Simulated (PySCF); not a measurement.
Molecule: C2H6, in a box.

```
CELL_PARAMETERS angstrom
12.00000 0.00000 0.00000
0.00000 12.00000 0.00000
0.00000 0.00000 12.00000
ATOMIC_POSITIONS crystal
C 0.47385 0.51276 0.44679
C 0.52832 0.49073 0.55888
H 0.50696 0.45761 0.38234
H 0.38383 0.49960 0.45042
H 0.48787 0.59843 0.41930
H 0.49522 0.54588 0.62333
H 0.61834 0.50388 0.55524
H 0.51429 0.40507 0.58637
```

Base run:

* Program: PySCF 2.14.0
* Functional: CAM-B3LYP
* Dispersion: D3
* Potentials or basis: cc-pvdz (all-electron)
* k mesh: 1 × 1 × 1
* Occupations: fixed
* Spin: no spin polarisation

Its results: gap between the frontier levels 14.00 eV.

**Question.** After a change of settings the same cell gave: gap between the frontier levels 11.69 eV. Which change was it?
A. functional from CAM-B3LYP to LC-wPBE; dispersion from D3 to D3(BJ)
B. functional from CAM-B3LYP to RPBE; dispersion from D3 to none
C. functional from CAM-B3LYP to PBE; dispersion from D3 to none
D. functional from CAM-B3LYP to PBE0; dispersion from D3 to D3(OP)

**Answer.** D.

Caveats: this is a molecule in a periodic box at the Γ point, so its band gap is the HOMO-LUMO gap; the basis of atomic orbitals isn't converged, which shifts pressures, moduli and gaps.

Cost: 5 timed runs behind this (inputs of 8 atoms) needed 9.5 to 62 s of wall time each (median 14 s), on 2 threads of Intel Xeon at 2.7 GHz. The hosts were shared with other jobs, which can slow a run.
